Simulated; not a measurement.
## Is this CaCl2 structure a true minimum?

The cell was found from a structure generator's guess, not taken from experiment.

Theory: DFT PBE, scalar-relativistic, plane waves, PAW. Cutoff 420 eV; k points 6×6×6 on the computed 3-atom cell (Γ-centred); Gaussian smearing, width 0.02 eV; no spin polarisation.

The cell below (3 atoms, space group Fm-3m (No. 225)) is relaxed within its symmetry.

```cif
data_structure
_symmetry_space_group_name_H-M 'P 1'
_symmetry_Int_Tables_number 1
_cell_length_a 4.7705
_cell_length_b 4.7705
_cell_length_c 4.7705
_cell_angle_alpha 60.000
_cell_angle_beta 60.000
_cell_angle_gamma 60.000
_cell_volume 76.77
loop_
_atom_site_label
_atom_site_type_symbol
_atom_site_fract_x
_atom_site_fract_y
_atom_site_fract_z
_atom_site_occupancy
Ca1 Ca 0.50000 0.50000 0.50000 1
Cl1 Cl 0.75000 0.75000 0.75000 1
Cl2 Cl 0.25000 0.25000 0.25000 1
```

For the test a repeat of it with 6 atoms (edges 4.77, 4.77, 8.26 Å) was strained at random (σ = 1.5 % a component), the atoms were moved at random (σ = 0.05 Å), and all was relaxed again on a coarse 4×4×4 mesh (in the run’s order of axes) with 0.10 eV smearing, with no symmetry imposed.

Question: What happens?

Answer: It returns, within 1 meV/atom of the unmoved cell on that mesh and with the same symmetry when read at 0.1 Å (P-1 at 0.01 Å, so small strains and shifts remain). So it is stable against the distortions that fit this cell and that this random move excites. Modes that don't fit the cell aren't tested.

Wall times, where recorded: PBE single point (6 atoms), 3.2 s; PBE cell relaxation (2 runs, 3 to 6 atoms), 2.9 to 60 s each. They ran on one thread of Arm Neoverse V2. Launch command: `dft run input.yaml --threads 1 --pin off --max-ram 2048MiB --backend cpu --events-out ev --progress --plain --runs-dir out`. This isn't a like-for-like benchmark. The hosts were shared with other jobs. The program was a development build.
